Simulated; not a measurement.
The calculation used an electronic-structure code, DFT PBE, scalar-relativistic, plane waves, PAW. All cells share a 420 eV cutoff and Γ-centred k meshes spaced about 0.3 Å⁻¹ or finer (0.25 for metals, 2π included). No spin polarisation.

Relaxed forms of Hg₂O:

Cell 1.

```cif
data_structure
_symmetry_space_group_name_H-M 'C2'
_symmetry_Int_Tables_number 5
_cell_length_a 5.2118
_cell_length_b 5.0900
_cell_length_c 5.2025
_cell_angle_alpha 90.000
_cell_angle_beta 102.232
_cell_angle_gamma 90.000
_cell_volume 134.88
loop_
_atom_site_label
_atom_site_type_symbol
_atom_site_symmetry_multiplicity
_atom_site_Wyckoff_symbol
_atom_site_fract_x
_atom_site_fract_y
_atom_site_fract_z
_atom_site_occupancy
Hg1 Hg 4 c 0.68531 0.59840 0.71495 1
O1 O 2 a 0.00000 0.43337 0.00000 1
```

Cell 2.

```cif
data_structure
_symmetry_space_group_name_H-M 'Cmcm'
_symmetry_Int_Tables_number 63
_cell_length_a 7.1938
_cell_length_b 7.0070
_cell_length_c 6.7238
_cell_angle_alpha 90.000
_cell_angle_beta 90.000
_cell_angle_gamma 90.000
_cell_volume 338.92
loop_
_atom_site_label
_atom_site_type_symbol
_atom_site_symmetry_multiplicity
_atom_site_Wyckoff_symbol
_atom_site_fract_x
_atom_site_fract_y
_atom_site_fract_z
_atom_site_occupancy
Hg1 Hg 4 a 0.00000 0.00000 0.50000 1
Hg2 Hg 4 c 0.50000 0.06103 0.25000 1
O1 O 4 c 0.50000 0.34263 0.75000 1
```

Cell 3.

```cif
data_structure
_symmetry_space_group_name_H-M 'C2/m'
_symmetry_Int_Tables_number 12
_cell_length_a 5.6839
_cell_length_b 6.3333
_cell_length_c 3.8177
_cell_angle_alpha 90.000
_cell_angle_beta 93.231
_cell_angle_gamma 90.000
_cell_volume 137.21
loop_
_atom_site_label
_atom_site_type_symbol
_atom_site_symmetry_multiplicity
_atom_site_Wyckoff_symbol
_atom_site_fract_x
_atom_site_fract_y
_atom_site_fract_z
_atom_site_occupancy
Hg1 Hg 4 i 0.30254 0.00000 0.31674 1
O1 O 2 a 0.00000 0.00000 0.00000 1
```

Q: How do gap and energy differ between these forms?

A: Gaps on the mesh: 0.89 eV for cell 2, 0.45 eV for cell 3, none for cell 1. Lowest in energy is cell 1; cell 2 lies 14 meV/atom higher and cell 3 lies 82 meV/atom higher. The widest gap doesn't belong to the lowest form. Counting O atoms around Hg (those within 1.25 times the shortest such distance or 1.15 times the sum of covalent radii; a plus sign parts nearer from farther groups; the shortest distance is added where it is long for a bond; a slash parts the counts of unlike sites): cell 1 (C2, 22.5 Å³/atom) has Hg 1+1; cell 2 (Cmcm, 28.2 Å³/atom) has Hg 1 from 2.8 Å/2; cell 3 (C2/m, 22.9 Å³/atom) has Hg 1.

Gaps are read on each cell's k mesh and can be smaller between its points; Kohn–Sham gaps at this level usually fall short of measured ones, and a small gap can close altogether. The k mesh leaves some 4 meV/atom of noise in the energy of each metallic cell. Weakly bound directions are ill-defined at this level, which has no dispersion term (C2, Cmcm, C2/m), and this can change margins and order among such cells. Spin–orbit coupling, which can matter for Hg, is left out. With atoms moved at random, cell 1 came back. Cell 2 and cell 3 had no clear such test and can be saddle points. Some structure types and database cells were kept out of the candidates from the start, so a known form may be missing.

Wall-clock times, where recorded: PBE cell relaxation (3 runs, 3 to 6 atoms), 4.1 to 15 min each on one thread; PBE phonon run, 16 min on 3 threads. They ran on Arm Neoverse V1. Launch command of the longest: `dft run input.yaml --threads 3 --pin off --max-ram 7680MiB --backend cpu --events-out ev --progress --plain --runs-dir out`. Each time covers all that its run computed. The hosts were shared, and the program was a development build.
